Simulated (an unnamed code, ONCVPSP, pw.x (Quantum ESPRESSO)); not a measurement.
# Zr: does the ONCV potential hold in the solid?

| Property | Result |
| --- | --- |
| Element | Zr (Z = 40) |
| Generator | ONCVPSP 4.0.1.1 (patched build) |
| Type | optimised norm-conserving Vanderbilt (ONCV) |
| Functional | PBEsol |
| Relativity | scalar-relativistic |
| Frozen core | [Ar] 3d10 |
| Valence charge | 12 |
| Reference configuration | 4s2 4p6 4d2 5s2 |
| Partial waves | 4s+5s: rc 2.15 bohr, ncon 4, nbas 8, qcut 4.8 1/bohr, 2 projectors; 4p: rc 2.10 bohr, ncon 3, nbas 6, qcut 7 1/bohr, 1 projector; 4d: rc 2.85 bohr, ncon 5, nbas 10, qcut 4.8 1/bohr, 2 projectors, debl 0.8 Ha |
| Local potential | polynomial inside 2.05 bohr (lpopt 5, dvloc0 2 Ha) |
| Core correction | Teter function fitted to the true core (icmod 2), fcfact 0.5 |

Atomic tests: cutoffs needed: 9.8 Ha and 12 Ha (the cutoffs (Ha) at which the residual kinetic energy of the hardest occupied pseudo-wave falls to 1 and 0.1 mHa per electron); ghost test: no bound ghost flagged; no localised positive-energy state flagged; largest excitation error: +19 meV (all-electron minus pseudo) for 4s2 4p6 4d1 5s0, out of 4 test configurations.

Crystal test: fcc Zr in pw.x 7.5, no spin, 13³ k-points, Fermi–Dirac smearing 0.01 Ry, cutoffs 50/200 Ry. The reference is all-electron LAPW (unnamed code) with the same functional, mesh and smearing; V0 and B0 come from Birch–Murnaghan fits to the pressures at five volumes. Errors are pseudo minus all-electron; Δ is the rms difference of the E(V) curves that follow from these fits, minima aligned, over ±6 % about the mean V0. Mesh and smearing are coarse, so the numbers serve the comparison and aren't converged zero-temperature values; the lattice is a test structure that the element need not adopt.

```tsv
V (Å³/atom)	P all-electron (GPa)	P pseudo (GPa)
21.157	5.57	6.62
21.714	2.78	3.80
22.271	0.28	1.23
22.828	-1.98	-1.06
23.385	-4.02	-3.13
```

All-electron: a0 = 4.471 Å (V0 = 22.34 Å³/atom), B0 = 94.3 GPa.

Pseudopotential: mean pressure error (GPa): +0.97; a0 (Å): 4.486; a0 error (%): +0.34; B0 error (%): -1.6; Δ (meV/atom): 4.6.

Task: At the middle volume, how do free energy and pressure move when the wave cutoff is lowered (ecutrho kept at four times it)?

Result:

```csv
cutoff (Ry),shift of F (meV/atom),shift of P (GPa)
22,+36.5,-2.20
30,+5.1,-0.03
40,+1.1,-0.02
```

The run at the middle volume (84 k-points, 7 iterations) took about 22 s on one core of a shared host (Neoverse-N1, 64 threads, 124 GiB, load 44).
